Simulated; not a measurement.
## Guessed and relaxed cells of La2Y2O

The guess for La2Y2O was proposed by analogy with related compounds (P-3m1, No. 164). Its size is a guess.

start.xyz

```xyz
5
Lattice="3.5200 0.0000 0.0000 -1.7600 3.0484 0.0000 0.0000 0.0000 10.9000" Properties=species:S:1:pos:R:3 pbc="T T T"
La    0.0000    2.0323    1.3625
La    1.7600    1.0161    9.5375
Y     1.7600    1.0161    4.1202
Y     0.0000    2.0323    6.7798
O     0.0000    0.0000    0.0000
```

Computed with DFT PBE, scalar-relativistic, plane waves, PAW. Cutoff 420 eV, Gaussian smearing, Γ-centred meshes. Cell and atoms relax first on a coarse mesh, the cell is then made exact in the group found at 0.06 to 0.08 Å, and last on a converged mesh; the steps can't lower the symmetry of their start. No spin polarisation.

end.xyz

```xyz
5
Lattice="3.7117 0.0000 0.0000 -1.8558 3.2144 0.0000 0.0000 0.0000 12.1020" Properties=species:S:1:pos:R:3 pbc="T T T"
La    0.0000    2.1429    1.4230
La    1.8558    1.0715   10.6790
Y     1.8558    1.0715    4.6848
Y     0.0000    2.1429    7.4172
O     0.0000    0.0000    0.0000
```

The symmetry stays P-3m1 (No. 164). The volume per atom grows by 23.4 %, from 23.4 to 28.9 Å³. The shortest distance goes from 2.45 Å (La–O) to 2.57 Å (La–O).

```yaml
Volume_per_atom: 28.88 Å³
Density: 5.42 g/cm³
Formation_energy: −1.00 eV/atom
Gap_on_the_12×12×4_mesh_of_the_5-atom_cell: 0 eV (a metal)
```

The zero of energy is the elements' standard structures at the same level (O₂ as a molecule); no fitted shifts are applied.

The last run used Gaussian smearing of 0.10 eV. The cell is a metal run without spin; a magnetic state may lie lower. A structure relaxed within its symmetry needn't be a true minimum. Another cell of the same search, in I4/mmm, lies 131 meV/atom lower, so this cell isn't the stable form at this level.

Run times: 3 of the runs behind this (PBE cell relaxation; inputs of 5 atoms) took 22 to 92 s of wall time each, on one thread of Arm Neoverse V2. Launch command: `dft run input.yaml --threads 1 --pin off --max-ram 2560MiB --backend cpu --events-out ev --progress --plain --runs-dir out`. The hosts were shared, so the times are rough. The program was a development build.
